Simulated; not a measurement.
Trial structure of SbC, not yet relaxed:

```xyz
2
Lattice="3.1026 0.0000 0.0000 0.0000 3.1026 0.0000 0.0000 0.0000 4.2694" Properties=species:S:1:pos:R:3 pbc="T T T"
Sb    1.5513    1.5513    2.1347
C     0.0000    0.0000    0.0000
```

All numbers below come from DFT PBE, scalar-relativistic, plane waves, PAW. Plane waves to 420 eV, a k mesh through Γ of 6×6×4 on the computed 2-atom cell and Gaussian smearing (0.10 eV); no spin polarisation.

Energies over the elements count from the elements' standard structures at the same level, with no fitted energy shifts.

Q: What does a single point on this coarse mesh give?

A: The pressure is -11.0 GPa (the mean over three directions, positive in compression), the largest force is 0.00 eV/Å (symmetry fixes the atoms), and the energy is +2.74 eV/atom against the elements. The shortest distance is 3.06 Å.

Q: How much does it gain on relaxing, and where does it end?

A: Relaxing gains about 0.51 eV/atom (the start's value is from the coarse mesh, so the gain is rough) in 17 ionic steps and ends at +2.23 eV/atom on the finer mesh. The symmetry goes from P4/mmm (No. 123) to Pm-3m (No. 221). The end has the caesium chloride type. The volume per atom shrinks by 26.5 %, from 20.5 to 15.1 Å³. The shortest distance goes from 3.06 Å (Sb–C) to 2.70 Å (Sb–C). Conventional cell: a = 3.115 Å. Around Sb lie 8 C at 2.70 Å and 6 Sb at 3.11 Å; around C lie 8 Sb at 2.70 Å and 6 C at 3.11 Å.

The last run used an 18×18×18 mesh for its 2-atom cell and Gaussian smearing of 0.10 eV. Spin–orbit coupling, which can matter for Sb, is left out. An odd number of electrons in the primitive cell allows no gap without spin; a larger cell or a magnetic state could open one. The cell is a metal run without spin; a magnetic state may lie lower. The reference form of C is held partly by dispersion forces, which this level lacks. The relaxation can't lower the symmetry of the start. Symmetry constrained the relaxation, so the result can be a saddle point. Another cell of SbC relaxed alike, in Fm-3m, lies 0.74 eV/atom lower, so this cell isn't the stable form at this level.

Wall-clock times with 2 atoms in the input, where recorded: PBE single point, 1.1 s; PBE cell relaxation (4 runs), 5.1 to 23 s each. They ran on one thread of Arm Neoverse V2. Launch command: `dft run input.yaml --threads 1 --pin off --max-ram 2048MiB --backend cpu --events-out ev --progress --plain --runs-dir out`. The times give a sense of scale, and aren't a controlled comparison. The hosts were shared, so the times are rough. The program was a development build.
